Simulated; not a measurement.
**InRh: single point with PBE**

Sheet: InRh, a sheet with vacuum.

```xyz
2
Lattice="4.4269 0.0000 0.0000 -2.2134 3.8338 0.0000 0.0000 0.0000 23.8000" Properties=species:S:1:pos:R:3 pbc="T T T"
In    0.0000    0.0000    7.0001
Rh    2.2135    1.2779    7.0001
```

The cell was built by a generator and needn't be a form met in nature.

```yaml
Program: an electronic-structure code
Task: single point
Functional: PBE
Potentials_or_basis: all-electron LAPW, scalar-relativistic
Cutoff: 293 eV (chosen from the basis error)
Basis_error_allowed: 0.002 eV/atom
k_mesh: 7 × 7 × 1
Occupations: fermi-dirac, width 0.05 eV
Spin: no spin polarisation
```

```json
{
 "Work function": "4.66 eV"
}
```

Levels at points of the mesh, in eV from the Fermi level:
```tsv
k point	band 20	band 21	band 22	band 23	band 24	band 25	band 26	band 27	band 28	band 29
(0.00, 0.00, 0.00)	-1.76	-1.76	-0.38	-0.38	-0.25	0.60	4.24	4.66	4.84	5.64
```

Wall time 27 s on 4 threads of Intel(R) Xeon(R) Processor @ 2.50GHz (Skylake/Cascade Lake), on a shared host, peak memory 0.97 GiB.
